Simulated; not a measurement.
Below is a relaxed structure of AlIn3Sb4. The cell was found from a structure generator's guess, not taken from experiment.

The calculation used an electronic-structure code, DFT PBE, scalar-relativistic, plane waves, PAW. Cutoff 420 eV, Γ-centred mesh, Gaussian smearing, no spin polarisation.

```cif
data_structure
_symmetry_space_group_name_H-M 'P 1'
_symmetry_Int_Tables_number 1
_cell_length_a 7.9924
_cell_length_b 7.9924
_cell_length_c 7.9924
_cell_angle_alpha 131.802
_cell_angle_beta 131.802
_cell_angle_gamma 70.542
_cell_volume 277.97
loop_
_atom_site_label
_atom_site_type_symbol
_atom_site_fract_x
_atom_site_fract_y
_atom_site_fract_z
_atom_site_occupancy
Al1 Al 0.00000 0.00000 0.00000 1
In1 In 0.75000 0.25000 0.50000 1
In2 In 0.50000 0.50000 0.00000 1
In3 In 0.25000 0.75000 0.50000 1
Sb1 Sb 0.35960 0.35960 0.47797 1
Sb2 Sb 0.11837 0.64040 0.00000 1
Sb3 Sb 0.88163 0.88163 0.52203 1
Sb4 Sb 0.64040 0.11837 0.00000 1
```

Energies over the elements count from the elements' standard structures at the same level, with no fitted energy shifts.

**Question.** Find its symmetry and describe it.

**Answer.** I-42m (No. 121), with Al and In ordered on zinc blende sites. Conventional cell: a = 6.527 Å, c = 13.050 Å. Al has 4 Sb at 2.71 Å; In on a site of symmetry -4 has 4 Sb at 2.86 Å; In on a site of symmetry -42m is surrounded by 4 Sb at 2.88 Å; around Sb lie 1 Al at 2.71 Å and 3 In at 2.86–2.88 Å.

**Question.** How far does it lie from the elements in energy?

**Answer.** −0.14 eV/atom. Whether it is stable depends on the other phases of the system, which aren't compared here.

**Question.** Is it a metal?

**Answer.** There is no gap on the 8×8×8 mesh, but valence and conduction bands meet within 0.015 eV, so at this level it has a zero gap rather than a metal's Fermi surface.

The last run used an 8×8×8 mesh for its 8-atom cell and Gaussian smearing of 0.10 eV. These runs have no spin–orbit coupling, which can matter for Sb. The zero gap may come from the functional, which often closes small gaps. A later test with randomly moved atoms came back to the same energy, though modes that don't fit the test's cell weren't probed.

Wall time of the runs with 8 atoms in the input, where recorded: PBE single point, 5.8 s; PBE cell relaxation, 73 s. They ran on 4 threads of Arm Neoverse V1. Launch command: `dft run input.yaml --threads 4 --pin off --max-ram 8192MiB --backend cpu --events-out ev --progress --plain --runs-dir out`. Each time covers all that its run computed. The hosts were shared, and the program was a development build.
